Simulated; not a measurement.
The calculation used an electronic-structure code, DFT PBE, scalar-relativistic, plane waves, PAW, and for the lanthanide a 4f-in-core norm-conserving potential. Cutoff 690 eV, Γ-centred meshes of about 0.25 Å⁻¹ or finer for metals and 0.3 Å⁻¹ for insulators (2π included), Gaussian smearing. No spin polarisation.

These are static total energies at zero pressure.

Compare these two cells of SmHf2H, each relaxed at this level.

1. Space group C2/m (No. 12), monoclinic, a = 5.770 Å, b = 3.279 Å, c = 8.365 Å, β = 103.4°. Sm is surrounded by 6 Sm at 3.28–3.32 Å and 6 Hf at 3.36–3.40 Å; Hf has 3 H at 2.26–2.36 Å, 9 Hf at 3.12–3.32 Å and 3 Sm at 3.36–3.40 Å; around H lie 6 Hf at 2.26–2.36 Å.

2. Space group Amm2 (No. 38), orthorhombic, a = 3.191 Å, b = 3.162 Å, c = 15.835 Å. Sm has 4 Sm at 3.16–3.19 Å, 6 Hf at 3.39–3.54 Å and 2 H at 3.65 Å; around Hf on its first site lie 4 H at 2.25 Å, 8 Hf at 3.15–3.19 Å and 2 Sm at 3.54 Å; Hf on its second site is surrounded by 1 H at 2.10 Å, 8 Hf at 3.15–3.19 Å and 4 Sm at 3.39 Å; around H lie 1 Hf at 2.10 Å, 4 Hf at 2.25 Å, 4 H at 3.16–3.19 Å and 2 Sm at 3.65 Å.

Task: Which form is favoured at zero pressure, and by what margin per atom?

Result: They are level within the accuracy (5 meV/atom apart, with cell 1 the lower in these runs). Cell 1 has space group C2/m (No. 12), 19.2 Å³/atom and no gap on its mesh; cell 2 has space group Amm2 (No. 38), 20.0 Å³/atom and no gap. Counting Hf or Sm atoms around H (for each partner element, those within 1.25 times its shortest distance or 1.15 times the sum of covalent radii, where it is the nearest in units of that sum or under 1.3), cell 1 has H 6 and cell 2 has H 5. Both come from trial cells of a structure search.

The k mesh leaves some 4 meV/atom of noise in the energy of each metallic cell. Spin–orbit coupling, which can matter for Hf, is left out. With hydrogen, zero-point motion can shift such differences by 10 meV/atom or more. Cells relaxed within their symmetry can be saddle points.

The lanthanide is trivalent by construction, without f bands, f moments or other valences.

Of two of the runs behind this (PBE cell relaxation; inputs of 4 atoms), the shorter took 5.5 min of wall time and the longer 7.3 min, on 1 to 4 threads of Arm Neoverse V2. Launch command of the longer: `dft run input.yaml --threads 1 --pin off --max-ram 2816MiB --backend cpu --events-out ev --progress --plain --runs-dir out`. The hosts were shared, and the program was a development build.
